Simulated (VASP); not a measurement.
Crystal: CeO.

```
Ce O
1.0
     2.88810    0.00000    0.00000
     0.00000    2.88810    0.00000
     0.00000    0.00000    2.88810
Ce O
1 1
Direct
  0.00000 0.00000 0.00000
  0.50000 0.50000 0.50000
```

The cell comes from a database or a generator and needn't be the stable form of this composition.

Base run:

```yaml
Program: VASP 6.6.1
Functional: LDA
Potentials_or_basis: VASP PAW LDA potentials, release 64 (Ce, O)
Cutoff: 520 eV
k_mesh: 7 × 7 × 7
Occupations: gaussian, width 0.05 eV
Spin: collinear spin, ferromagnetic start
Starting_moments: "[1.0, 0.0] μB"
Hubbard_terms: Ce f U = 3 eV
```

Its results: band gap on the k mesh none (metal or under the smearing width); pressure 36.2 GPa; net moment 0.98 μB per cell; site moments Ce +0.96; O -0.01 μB.

Q: The run is repeated on the same cell with these changes: hubbard terms from Ce f U = 3 eV to Ce f U = 2 eV; further incar settings from ALGO = Normal; EDIFF = 1e-06; NBANDS = 20 to ALGO = Fast; EDIFF = 1e-06. What comes out?

A: Band gap on the k mesh none (metal or under the smearing width); pressure 33.0 GPa; net moment 0.99 μB per cell; site moments Ce +0.95; O -0.01 μB.

Caveats: the magnetic or orbital state may not be the lowest; the pressure on the cell as given is tens of GPa; spin-orbit coupling is left out, which moves the levels of the heavy elements.

Time and hardware: of two timed runs behind this (LDA+U single point; inputs of 2 atoms), the shorter took 19 s of wall time and the longer 28 s, on one MPI rank of AMD EPYC 9R45 (Zen 5). Launch command: `mpirun -np 1 vasp_std > vasp.out`. The hosts were shared with other jobs, which can slow a run.
